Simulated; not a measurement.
MgTe in the NiAs-type structure (r2SCAN geometry), in the program:

```cif
data_structure
_symmetry_space_group_name_H-M 'P6_3/mmc'
_symmetry_Int_Tables_number 194
_cell_length_a 4.2102
_cell_length_b 4.2102
_cell_length_c 6.8611
_cell_angle_alpha 90.000
_cell_angle_beta 90.000
_cell_angle_gamma 120.000
_cell_volume 105.33
loop_
_atom_site_label
_atom_site_type_symbol
_atom_site_symmetry_multiplicity
_atom_site_Wyckoff_symbol
_atom_site_fract_x
_atom_site_fract_y
_atom_site_fract_z
_atom_site_occupancy
Mg1 Mg 2 a 0.00000 0.00000 0.00000 1
Te1 Te 2 c 0.33333 0.66667 0.25000 1
```

G0W0@PBE with 396 empty bands, a screening cutoff of 140 eV and a 6×6×2 mesh (PAW, contour deformation) gives 1.641 eV over the mesh points, from a PBE gap of 0.850 eV; it sums over 422 bands with 391 plane waves in the screening and a wave cutoff of 420 eV. G0W0 here is at a finite number of bands, screening cutoff and k mesh, not at the basis limit. No spin polarisation and no zero-point or thermal motion; the cell was built from a prototype and may be hypothetical.

Task: Another run gave a Kohn-Sham gap of 0.759 eV and a G0W0 gap of 1.567 eV, summing over 422 bands with 391 plane waves in the screening and a wave cutoff of 420 eV. What was changed?

Result: Starting point LDA. The Kohn-Sham gap has moved while bands and screening basis stay.

Task: Estimate the gap with empty bands 727, screening cutoff 210 eV.

Result: 1.706 eV (+0.065 eV), from a Kohn-Sham gap of 0.850 eV.

Task: Estimate the gap with starting point HSE06.

Result: 1.954 eV (+0.313 eV), from a Kohn-Sham gap of 1.501 eV.

Spin-orbit coupling is left out, which matters wherever the heavy atoms make up the band edges.

Run times: 4 timed runs behind this (inputs of 4 atoms) took 3.5 to 16 min of wall time each, on 2 threads of Intel Xeon 6975P-C (Granite Rapids). Launch command: `dft run input.yaml --threads 2 --pin off --max-ram 3686MiB --backend cpu --events-out ev --progress --plain --runs-dir out`. The hosts were shared, and the program was a development build.
